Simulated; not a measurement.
## Ag$_{2}$Ir$_{4}$Se$_{8}$S: reading a single point

```
Ag Ir Se S
1.0
     0.07304    7.88947   -0.11929
     7.32278    0.07304   -0.18307
     3.83160    4.06837   -5.84880
Ag Ir Se S
2 4 8 1
Direct
  0.98811 0.97793 0.01398
  0.76655 0.23294 0.52156
  0.84392 0.62647 0.76518
  0.36959 0.62659 0.28115
  0.36595 0.60668 0.79073
  0.39957 0.12837 0.24781
  0.65722 0.40680 0.17529
  0.14863 0.38348 0.71583
  0.17361 0.40500 0.18333
  0.15191 0.89065 0.73200
  0.10946 0.84252 0.26601
  0.62247 0.39808 0.80771
  0.58494 0.84946 0.28109
  0.61844 0.87259 0.78304
  0.00094 0.24172 0.12674
```

Level: r2SCAN, collinear spin; 500 eV; 3×3×3 (shifted by 0, 0.5, 0 steps) mesh; fermi-dirac occupations (width 0.1 eV); the program, fixed geometry.

The state carries no moments; the state need not be the lowest.

- Formation energy: 0.28 eV an atom against the elements' usual phases (free molecules for gases, crystals otherwise, with no correction for O₂ or N₂), so at this geometry it isn't bound against them. Relaxing would lower it.
- Contacts: Ag–Se at 2.20 Å: least valence density 0.84 e/Å³ and ELF 0.34 there. Ir–Se at 2.21 Å: least valence density 0.99 e/Å³ and ELF 0.58 there. Ag–S at 2.54 Å: least valence density 0.39 e/Å³ and ELF 0.22 there. Se–S at 2.18 Å is left out, since its least density falls inside a PAW sphere. Both are smooth PAW fields, read partly inside the augmentation spheres.
- Stress: The pressure is 0.7 GPa (compression positive), so with the atoms held at these fractions the cell would first expand; the forces are large, so a full relaxation may end otherwise. The principal stresses -4.3, 1.6, 4.9 GPa differ, so its shape would change too.
- Forces: The largest is on Se14: 6.03 eV/Å, components (-4.60, -0.89, -3.80). It makes 175° with the line to a nearest neighbour, Ag2 at 2.20 Å, pointing away from it.
- At the Fermi level: It is a metal on this mesh, though the bands barely overlap, with about 7.9 states/eV a cell as the mean within 0.25 eV of the Fermi level, mostly Se p (43 %), Ir d (31 %) and S p (15 %).

Origin: a cell with a point defect, so it need not be a known compound. Caveats: the k mesh is coarse if the cell is a metal; atoms or cell far from equilibrium.

Timing: the run behind this (15 atoms in its input) took 8.4 min on 2 threads (processor not recorded). The program was a development build.
